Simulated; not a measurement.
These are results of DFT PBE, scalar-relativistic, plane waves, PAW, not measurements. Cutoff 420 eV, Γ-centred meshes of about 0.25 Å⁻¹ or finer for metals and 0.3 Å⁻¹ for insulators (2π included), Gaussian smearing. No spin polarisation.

Relaxed forms of HPbNO4:

Cell 1. Space group Pmmn (No. 59), orthorhombic, a = 4.925 Å, b = 5.597 Å, c = 7.243 Å. Around H lie 1 O at 0.97 Å, 4 O at 2.75 Å, 2 N at 2.75 Å and 4 Pb at 2.99–3.02 Å; around Pb lie 4 O at 2.55–2.58 Å, 2 O at 2.80 Å, 1 N at 2.98 Å, 4 H at 2.99–3.02 Å and 1 O at 3.04 Å; around N lie 3 O at 1.22–1.29 Å, 2 H at 2.75 Å and 1 Pb at 2.98 Å; O on a site of symmetry mm2 is surrounded by 1 H at 0.97 Å, 2 Pb at 2.58 Å and 2 Pb at 2.80 Å; 2 more sites not described.

Cell 2. Space group P2_1/m (No. 11), monoclinic, a = 6.859 Å, b = 4.229 Å, c = 8.026 Å, β = 115.0°. H is surrounded by 1 O at 0.99 Å, 1 O at 2.00 Å, 1 O at 2.63 Å, 1 N at 2.67 Å, 2 O at 2.86 Å and 3 Pb at 2.95 Å; Pb is surrounded by 3 O at 2.47–2.51 Å, 2 O at 2.73–2.74 Å, 1 O at 2.92 Å, 3 H at 2.95 Å, 2 O at 3.14 Å and 1 N at 3.26 Å; N is surrounded by 3 O at 1.24–1.28 Å, 1 H at 2.67 Å and 1 Pb at 3.26 Å; around O on its first site lie 1 H at 0.99 Å and 3 Pb at 2.47–2.51 Å; 3 more sites not described.

Cell 3. Space group P2/c (No. 13), monoclinic, a = 4.606 Å, b = 6.843 Å, c = 6.206 Å, β = 92.9°. H has 2 O at 1.22 Å, 2 N at 2.35 Å, 2 O at 2.52 Å, 2 O at 2.72 Å and 4 Pb at 2.94–3.06 Å; around Pb lie 2 O at 2.35 Å, 2 O at 2.53 Å, 4 H at 2.94–3.06 Å and 2 O at 3.10 Å; N is surrounded by 2 O at 1.21 Å; O on its first site has 1 H at 1.22 Å, 1 N at 1.88 Å, 1 Pb at 2.35 Å, 3 O at 2.44–2.52 Å and 1 Pb at 2.53 Å; 1 more site not described.

Cell 4. Space group P2_1 (No. 4), monoclinic, a = 6.427 Å, b = 4.120 Å, c = 8.343 Å, β = 112.2°. H has 1 O at 0.99 Å; around Pb lie 3 O at 2.40–2.50 Å, 2 O at 2.69–2.79 Å, 2 H at 2.84–2.94 Å and 1 O at 2.95 Å; around N lie 3 O at 1.25–1.29 Å; O on its first site is surrounded by 1 H at 0.99 Å and 3 Pb at 2.40–2.50 Å; 3 more sites not described.

Task: Order them by Kohn–Sham gap, widest first, and say which is lowest in energy.

Result: Gaps on the mesh: 3.30 eV for cell 4, 3.07 eV for cell 2, 2.75 eV for cell 1, 0.99 eV for cell 3. Lowest in energy is cell 4; cell 2 lies 11 meV/atom higher, cell 1 lies 67 meV/atom higher and cell 3 lies 293 meV/atom higher. The lowest form also has the widest gap. Counting O atoms around H, N and Pb (those within 1.25 times the shortest such distance or 1.15 times the sum of covalent radii; a plus sign parts nearer from farther groups; the shortest distance is added where it is long for a bond): cell 1 (Pmmn, 14.3 Å³/atom) has H 1, Pb 7 from 2.5 Å, N 3; cell 2 (P2_1/m, 15.1 Å³/atom) has H 1, Pb 3+3, N 3; cell 3 (P2/c, 14.0 Å³/atom) has H 2, Pb 4, N 2; cell 4 (P2_1, 14.6 Å³/atom) has H 1, Pb 6, N 3.

Gaps are read on each cell's k mesh and can be smaller between its points; Kohn–Sham gaps at this level usually fall short of measured ones. The missing spin–orbit coupling can work the other way here. No dispersion correction is applied, so the spacing and binding between layers, chains or molecules are poorly described (Pmmn, P2_1/m, P2/c, P2_1), and this can change margins and order among such cells. These runs have no spin–orbit coupling, which can matter for Pb. With hydrogen, zero-point motion can shift such differences by 10 meV/atom or more. With atoms moved at random, cell 1 (by 56 meV/atom) and cell 2 (by 11 meV/atom) fell into a lower structure and cell 4 came back. Cell 3 had no clear such test and can be a saddle point. Some structure types and database cells were kept out of the candidates from the start, so a known form may be missing.

Wall time of the runs, where recorded: PBE cell relaxation (4 runs, 14 atoms), 1.7 to 35 min each on one thread; PBE phonon run (2 runs), 6.2 to 11 min each on 15 threads. They ran on Intel Xeon Platinum 8375C (Ice Lake). Launch command of the longest: `dft run input.yaml --threads 1 --pin off --max-ram 2816MiB --backend cpu --events-out ev --progress --plain --runs-dir out`. The times give a sense of scale, and aren't a controlled comparison. The hosts were shared with other jobs. The program was a development build.
